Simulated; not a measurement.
The calculation used DFT PBE, scalar-relativistic, plane waves, PAW. Settings: cutoff 420 eV, Γ-centred meshes spaced at most about 0.3 Å⁻¹, and about 0.25 Å⁻¹ or finer for metals (2π included), Gaussian smearing. No spin polarisation.

These are static total energies at zero pressure.

Two forms of Ge3SbSe were relaxed alike.

A.

```
Ge Sb Se
1.0
     5.37210    0.00000    0.00000
     0.00000    5.37210    0.00000
     0.00000    0.00000    5.37210
Ge Sb Se
3 1 1
Cartesian
  2.6861 0.0000 2.6861
  0.0000 2.6861 2.6861
  2.6861 2.6861 0.0000
  2.6861 2.6861 2.6861
  0.0000 0.0000 0.0000
```

B.

```
Ge Sb Se
1.0
     5.15742    0.00000    0.00000
     0.00000    5.15742    0.00000
     0.00000    0.00000    5.15742
Ge Sb Se
3 1 1
Cartesian
  2.5787 0.0000 0.0000
  0.0000 2.5787 0.0000
  0.0000 0.0000 2.5787
  2.5787 2.5787 2.5787
  0.0000 0.0000 0.0000
```

Task: Which placement of the atoms is lower in energy, and by how much?

Result: B is lower, by 0.34 eV/atom. The two share one framework of sites and differ in which element sits where. A has the antiperovskite type, space group Pm-3m (No. 221), 31.0 Å³/atom and no gap on its mesh; B has the antiperovskite type, space group Pm-3m (No. 221), 27.4 Å³/atom and no gap. Counting Ge or Sb atoms around Se (for each partner element, those within 1.25 times its shortest distance or 1.15 times the sum of covalent radii, where it is the nearest in units of that sum or under 1.3; the shortest distance is added where it is long for a bond), A has Se 12 from 3.8 Å and B has Se 6. The denser one is the lower, and pressure would at first widen the difference. Even the lower one lies +0.59 eV/atom against the reference forms of the elements (uncorrected), so neither is stable at this level. In A, around Ge lie 2 Sb at 2.69 Å, 4 Se at 3.80 Å and 8 Ge at 3.80 Å; Sb has 6 Ge at 2.69 Å; around Se lie 12 Ge at 3.80 Å (long contacts). In B, around Ge lie 2 Se at 2.58 Å, 4 Sb at 3.65 Å and 8 Ge at 3.65 Å; around Sb lie 12 Ge at 3.65 Å (long contacts); around Se lie 6 Ge at 2.58 Å. Both come from invented guesses. The lowest form computed isn't among them: it has space group P4mm (No. 99), 26.9 Å³/atom and lies 0.33 eV/atom below the best shown.

Spin–orbit coupling, which can matter for Sb, is left out.
